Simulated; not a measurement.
## Forms of Si2Sb2Te: one energy to predict

Level of theory: DFT PBE, scalar-relativistic, plane waves, PAW. Settings: cutoff 420 eV, Γ-centred meshes spaced at most about 0.3 Å⁻¹, and about 0.25 Å⁻¹ or finer for metals (2π included), Gaussian smearing. No spin polarisation.

These are static total energies at zero pressure. Rows are sorted by volume; energies count from the lowest form computed. Coordination counts all near atoms (for each partner element, those within 1.25 times its shortest distance or 1.15 times the sum of covalent radii, where it is the nearest in units of that sum or under 1.3).

```csv
row,form,source,atoms,coordination,V (Å³/atom),gap on mesh (eV),ΔE (meV/atom)
1,R-3m,invented,5,"Si 6, Sb 6, Te 6",24.1,0,89
2,R-3m,invented,5,"Si 6, Sb 6, Te 6",24.4,0,84
3,C2/m,invented,5,"Si 5, Sb 5, Te 4",25.9,0,?
4,Cmc2_1,invented,10,"Si 4, Sb 3, Te 2",30.6,0,0
5,Cmmm,invented,10,"Si 4, Sb 5, Te 4",30.6,0,127
6,Imm2,invented,5,"Si 4, Sb 3, Te 2",30.6,0.12,4
```

The cell of row 3:

```
CELL_PARAMETERS angstrom
7.77267 -1.93228 0.00000
7.77267 1.93228 0.00000
-1.12610 0.00000 4.30482
ATOMIC_POSITIONS crystal
Si 0.24132 0.24132 0.82904
Si 0.75868 0.75868 0.17096
Sb 0.62409 0.62409 0.43676
Sb 0.37591 0.37591 0.56324
Te 0.00000 0.00000 0.00000
```

Problem. Estimate the missing energy, and say where the row ranks.

Solution. 87 meV/atom, which puts it level, within the accuracy, with row 2 and level, within the accuracy, with row 1. Counting all near atoms, row 3 has Si 5, Sb 5, Te 4 and the lowest form (row 4) has Si 4, Sb 3, Te 2. Row 3 holds Si–Si chains (shortest 2.43 Å); in the lowest form (row 4) the shortest Si–Si distance is 4.06 Å.

An observed structure of this formula, if there is one, may be missing.

For metals, differences of a few meV/atom aren't resolved. These runs have no spin–orbit coupling, which can matter for Sb and Te. Kohn–Sham gaps at this level usually fall short of measured ones. The missing spin–orbit coupling can work the other way here. Cells relaxed within their symmetry can be saddle points. Some structure types and database cells were kept out of the candidates from the start, so a known form may be missing.
